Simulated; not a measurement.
## BiF3-type LaF3

Computed with an electronic-structure code (plane waves, PAW, 420 eV cutoff): PBEsol, scalar-relativistic, no spin polarisation, 10×10×10 k-mesh, Gaussian smearing of 0.05 eV. The datasets are the program's generated set soft_2.

```
CELL_PARAMETERS angstrom
0.00000 2.88708 2.88708
2.88708 0.00000 2.88708
2.88708 2.88708 0.00000
ATOMIC_POSITIONS crystal
La 0.00000 0.00000 0.00000
F 0.50000 0.50000 0.50000
F 0.25000 0.25000 0.25000
F 0.75000 0.75000 0.75000
```

This is a trial structure; measured cells of the compound in the Crystallography Open Database are in space groups P-3c1, P63cm, P63/mmc.

Cell and atoms are those of this level's equilibrium.

Elastic constants come from the stress of slightly strained cells with relaxed atoms, in GPa, Voigt order xx, yy, zz, yz, xz, xy in the Cartesian frame of the vectors above.

```
127 145 145   0   0   0
145 127 145   0   0   0
145 145 127   0   0   0
  0   0   0  93   0   0
  0   0   0   0  93   0
  0   0   0   0   0  93
```

Problem. Is the crystal mechanically stable, and what are its polycrystalline moduli?

Solution. Unstable: the tensor has an eigenvalue of -18.2 GPa, so some strain lowers the energy and averaged moduli mean nothing. This holds for the static lattice at 0 K; thermal motion can hold such a phase at higher temperature.

It took about 2.6 core-minutes on a shared host.

 Scalar-relativistic only: spin–orbit splittings of the heavy atoms' levels are missing.
